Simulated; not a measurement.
A 15-atom cell of LaY₅O₉ built on the B-type structure (relaxed group Cm) at its r2SCAN geometry, run in a PAW code at 3 levels of theory. The calculation is spin-unpolarised, and the structure need not be a phase that has been made.

The r2SCAN input:
```yaml
crystal:
  lattice:
    - [6.997912381, -1.7697957199, 0.0569314696]
    - [6.997912381, 1.7697957199, 0.0569314696]
    - [-1.4549241396, 0.0, 8.5890339694]
  atoms:
    - { symbol: "Y", position: [0.3627493266, 0.3627493266, 0.5076695631] }
    - { symbol: "Y", position: [0.6330920135, 0.6330920135, 0.4839977455] }
    - { symbol: "Y", position: [0.9703530208, 0.9703530208, 0.1839366603] }
    - { symbol: "Y", position: [0.311216124, 0.311216124, 0.8636540713] }
    - { symbol: "Y", position: [0.6958456377, 0.6958456377, 0.1425800612] }
    - { symbol: La, position: [0.0411320259, 0.0411320259, 0.8070997578] }
    - { symbol: O, position: [0.866803727, 0.866803727, 0.7132773298] }
    - { symbol: O, position: [0.1836384565, 0.1836384565, 0.9849185867] }
    - { symbol: O, position: [0.1939743094, 0.1939743094, 0.6355614763] }
    - { symbol: O, position: [0.5191469341, 0.5191469341, 0.6356003369] }
    - { symbol: O, position: [0.4661288251, 0.4661288251, 0.3340457905] }
    - { symbol: O, position: [0.5071103277, 0.5071103277, 0.0075853876] }
    - { symbol: O, position: [0.830101983, 0.830101983, 0.0291233001] }
    - { symbol: O, position: [0.790028716, 0.790028716, 0.3811724051] }
    - { symbol: O, position: [0.1286785826, 0.1286785826, 0.2897775276] }
kpoints:
  mp_grid: { grid: [8, 8, 4] }
  band_path:
    path:
      - [0.0, 0.0, 0.0]
      - [-0.2664036066, 0.2664036066, 0.0]
      - [0.2664036066, 0.7335963934, 0.0]
      - [0.5, 0.5, 0.0]
      - [0.5, 0.5, -0.5]
      - [0.2622134734, 0.7377865266, -0.5]
      - [-0.2622134734, 0.2622134734, -0.5]
      - [0.0, 0.0, -0.5]
      - [0.0, 0.5, -0.5]
      - [0.25, -0.3125, 0.458333]
    npoints: 1
hamiltonian:
  xc: r2scan
scf:
  occupations: { method: fixed }
  n_extra_bands: 7
output:
  forces: true
  stress: true
  eigenvalues: true
```

Main results, then, where recorded, the levels near the gap in eV from the Fermi energy (columns number the bands from 0), one row a point of the path (Γ, C, C₂, Y₂, M₂, D, D₂, A, L₂, (1/4, -0.312, 0.458)):
```
Crystal: 15 atoms, lattice volume = 213.041 Å³
Symmetry: 2 space group operations
Space group: Cm (ITA 8)
```
```
Basis set: ecut = 500 eV, 5421 PW (Γ), FFT grids on a1−a2, a2, a3
k-points: 78 of 256 (time reversal used)
SCF 1 converged in 9 iterations: F = -30713.970394 eV  dr2 = 8.84e-8
Free energy (F): -30713.970394 eV
Fermi energy:    9.082065 eV
--- Forces (eV/Å), atoms counted from 1 ---
  atom   1  Y     -0.00107      0.00000    -0.00199
  atom   2  Y       0.00198      0.00000    -0.00195
  atom   3  Y     -0.00278      0.00000      0.00338
  atom   4  Y       0.00176      0.00000      0.00210
  atom   5  Y       0.00096      0.00000      0.00235
  atom   6  La    -0.00080      0.00000      0.00100
  atom   7  O       0.00044      0.00000      0.00041
  atom   8  O     -0.00048      0.00000      0.00114
  atom   9  O     -0.00113      0.00000    -0.00137
  atom  10  O       0.00121      0.00000      0.00028
  atom  11  O       0.00248      0.00000      0.00135
  atom  12  O       0.00063      0.00000    -0.00346
  atom  13  O     -0.00192      0.00000    -0.00180
  atom  14  O     -0.00223      0.00000    -0.00035
  atom  15  O       0.00089      0.00000    -0.00110
--- Stress (GPa, compression-positive) ---
        0.013391       0.000000       0.004185
        0.000000       0.005271       0.000000
        0.004186       0.000000       0.007681
  P = ⅓ Tr σ = 0.0088 GPa (0.088 kbar)
```
```tsv
band_55	band_56	band_57	band_58	band_59	band_60	band_61	band_62
-0.353	-0.294	-0.197	-0.133	-0.036	4.711	4.875	5.141
-0.597	-0.516	-0.307	-0.155	0.001	5.121	5.437	5.708
-0.597	-0.516	-0.307	-0.155	0.001	5.121	5.437	5.708
-0.615	-0.582	-0.514	-0.303	-0.114	4.376	5.134	5.456
-0.632	-0.472	-0.392	-0.251	-0.136	4.771	4.844	5.447
-0.647	-0.383	-0.333	-0.165	0.000	5.168	5.417	5.661
-0.647	-0.383	-0.333	-0.165	0.000	5.168	5.417	5.661
-0.615	-0.426	-0.385	-0.108	-0.059	4.813	5.128	5.208
-0.686	-0.387	-0.329	-0.132	-0.040	5.168	5.406	5.686
-0.643	-0.423	-0.316	-0.167	0.008	5.098	5.368	5.676
```

r2SCAN gives an indirect gap of 4.37 eV, from k = (1/4, -0.312, 0.458) to Y₂; the least direct gap is 4.49 eV at Y₂.

HSE06. Against the first input these blocks differ (the band path and keys that only write files left aside):
```yaml
kpoints:
  mp_grid: { grid: [4, 4, 2] }
hamiltonian:
  xc: hse06
```

```
Basis set: ecut = 420 eV, 4137 PW (Γ), FFT grids on a1−a2, a2, a3
k-points: 14 of 32 (time reversal used)
SCF 1 stopped early in 3 iterations: F = -30630.318222 eV  dr2 = 7.03e-4
Exchange kernel: α = 0.2500, screened, ω = 0.2079 Å⁻¹, Wigner–Seitz truncation, v(0) = 1035.4452 eV·Å³, q-mesh 4×4×2
SCF 2 stopped early in 8 iterations: F = -30646.281708 eV  dr2 = 4.14e-6
hybrid outer 1: dexx = +8.188e-2 eV, tail = 1.28e-4 eV
SCF 3 converged in 6 iterations: F = -30646.280615 eV  dr2 = 9.13e-9
hybrid outer 2: dexx = +2.774e-6 eV, tail = 5.95e-8 eV, Δε = 4.64e-3 eV, ΔF = 1.10e-2 eV/Å
SCF 4 converged in 2 iterations: F = -30646.280614 eV  dr2 = 3.58e-9
hybrid outer 3: dexx = +2.206e-9 eV, tail = 7.53e-9 eV, Δε = 1.14e-4 eV, ΔF = 1.16e-4 eV/Å
Free energy (F): -30646.280614 eV
Fermi energy:    8.330736 eV
--- Forces (eV/Å), atoms counted from 1 ---
  atom   1  Y       0.02580      0.00000    -0.06012
  atom   2  Y       0.01215      0.00000      0.05243
  atom   3  Y       0.02871      0.00000      0.02206
  atom   4  Y     -0.06458      0.00000      0.05600
  atom   5  Y       0.05951      0.00000    -0.03710
  atom   6  La    -0.01741      0.00000    -0.06299
  atom   7  O       0.04496      0.00000      0.05192
  atom   8  O     -0.01691      0.00000    -0.01115
  atom   9  O     -0.03903      0.00000    -0.03102
  atom  10  O       0.02151      0.00000      0.10130
  atom  11  O     -0.00465      0.00000    -0.04600
  atom  12  O       0.01371      0.00000    -0.04393
  atom  13  O       0.00725      0.00000    -0.01074
  atom  14  O     -0.01619      0.00000      0.03796
  atom  15  O     -0.05479      0.00000    -0.01862
--- Stress (GPa, compression-positive) ---
       -0.885264       0.000000      -0.106282
        0.000000      -1.228495       0.000000
       -0.106282       0.000000      -1.273284
  P = ⅓ Tr σ = -1.1290 GPa (-11.290 kbar)
```
```tsv
band_55	band_56	band_57	band_58	band_59	band_60	band_61	band_62
-0.345	-0.286	-0.168	-0.118	-0.011	5.801	5.937	6.258
-0.599	-0.514	-0.334	-0.156	0.001	6.222	6.601	6.891
-0.599	-0.514	-0.334	-0.156	0.001	6.222	6.601	6.891
-0.620	-0.579	-0.503	-0.288	-0.116	5.419	6.225	6.600
-0.644	-0.452	-0.384	-0.262	-0.122	5.832	5.938	6.631
-0.665	-0.407	-0.340	-0.165	-0.001	6.258	6.565	6.853
-0.665	-0.407	-0.340	-0.165	-0.001	6.258	6.565	6.853
-0.615	-0.427	-0.376	-0.086	-0.033	5.923	6.257	6.330
-0.685	-0.414	-0.342	-0.129	-0.044	6.254	6.554	6.880
-0.651	-0.437	-0.328	-0.166	0.007	6.191	6.512	6.867
```

The HSE06 gap is indirect, 5.41 eV (k = (1/4, -0.312, 0.458) to Y₂), below the direct gap of 5.53 eV at Y₂. The mean pressure at these positions is -1.1 GPa, compression counted positive. The stress of a hybrid is loosely converged here.

PBE0. Against the first input these blocks differ (the band path and keys that only write files left aside):
```yaml
kpoints:
  mp_grid: { grid: [4, 4, 2] }
hamiltonian:
  xc: pbe0
```

```
Basis set: ecut = 420 eV, 4137 PW (Γ), FFT grids on a1−a2, a2, a3
k-points: 14 of 32 (time reversal used)
SCF 1 stopped early in 3 iterations: F = -30630.317035 eV  dr2 = 6.97e-4
Exchange kernel: α = 0.2500, full range, Wigner–Seitz truncation, v(0) = 11870.7612 eV·Å³, q-mesh 4×4×2
SCF 2 stopped early in 8 iterations: F = -30644.882492 eV  dr2 = 3.06e-5
hybrid outer 1: dexx = +1.083e-1 eV, tail = 1.84e-4 eV
SCF 3 converged in 7 iterations: F = -30644.882006 eV  dr2 = 1.38e-9
hybrid outer 2: dexx = +8.702e-6 eV, tail = 5.88e-8 eV, Δε = 2.90e-3 eV, ΔF = 1.14e-2 eV/Å
SCF 4 converged in 2 iterations: F = -30644.882006 eV  dr2 = 1.91e-9
hybrid outer 3: dexx = +2.246e-9 eV, tail = 3.92e-9 eV, Δε = 5.57e-5 eV, ΔF = 1.50e-4 eV/Å
Free energy (F): -30644.882006 eV
Fermi energy:    7.938380 eV
--- Forces (eV/Å), atoms counted from 1 ---
  atom   1  Y       0.02126      0.00000    -0.05777
  atom   2  Y       0.01418      0.00000      0.04818
  atom   3  Y       0.02333      0.00000      0.01901
  atom   4  Y     -0.05948      0.00000      0.05161
  atom   5  Y       0.05568      0.00000    -0.03163
  atom   6  La    -0.01244      0.00000    -0.05888
  atom   7  O       0.03896      0.00000      0.04779
  atom   8  O     -0.01711      0.00000    -0.00968
  atom   9  O     -0.03618      0.00000    -0.02780
  atom  10  O       0.02100      0.00000      0.09419
  atom  11  O     -0.00219      0.00000    -0.04312
  atom  12  O       0.01212      0.00000    -0.04042
  atom  13  O       0.00983      0.00000    -0.01051
  atom  14  O     -0.01830      0.00000      0.03595
  atom  15  O     -0.05065      0.00000    -0.01691
--- Stress (GPa, compression-positive) ---
       -0.856067       0.000000      -0.099550
        0.000000      -1.164857       0.000000
       -0.099550       0.000000      -1.209182
  P = ⅓ Tr σ = -1.0767 GPa (-10.767 kbar)
```
```tsv
band_55	band_56	band_57	band_58	band_59	band_60	band_61	band_62
-0.344	-0.285	-0.164	-0.116	-0.008	6.560	6.670	7.022
-0.602	-0.516	-0.336	-0.157	0.000	6.977	7.361	7.656
-0.602	-0.516	-0.336	-0.157	0.000	6.977	7.361	7.656
-0.620	-0.581	-0.503	-0.288	-0.117	6.174	6.984	7.364
-0.648	-0.453	-0.382	-0.262	-0.120	6.589	6.698	7.394
-0.670	-0.409	-0.341	-0.166	-0.001	7.013	7.325	7.616
-0.670	-0.409	-0.341	-0.166	-0.001	7.013	7.325	7.616
-0.615	-0.431	-0.373	-0.084	-0.031	6.680	7.018	7.092
-0.688	-0.416	-0.343	-0.130	-0.044	7.009	7.313	7.642
-0.655	-0.441	-0.329	-0.167	0.007	6.945	7.271	7.629
```

With PBE0 the valence top lies at k = (1/4, -0.312, 0.458) and the conduction bottom at Y₂, 6.17 eV higher; the smallest vertical gap, at Y₂, is 6.29 eV. The mean pressure at these positions is -1.1 GPa, compression counted positive. The stress of a hybrid is loosely converged here.

Small level splittings and stresses of the hybrids carry the error of their coarser meshes.

Totals of different functionals can't be compared.

Spin-orbit coupling is left out.

The meshes of the hybrids are coarse, so their gaps aren't converged to the digits shown.

Wall-clock times with 15 atoms in the input: r2SCAN single point, 19 s; PBE band structure, 51 s; r2SCAN relaxation, 67 s; PBE relaxation, 72 s; HSE06 single point, 1.9 min; PBE0 single point, 2.1 min. They ran on one NVIDIA H100 GPU, with 2 threads of AMD EPYC 7R13 (Zen 3). The times give a sense of scale, and aren't a controlled comparison. The hosts were shared with other jobs. The program was a development build.
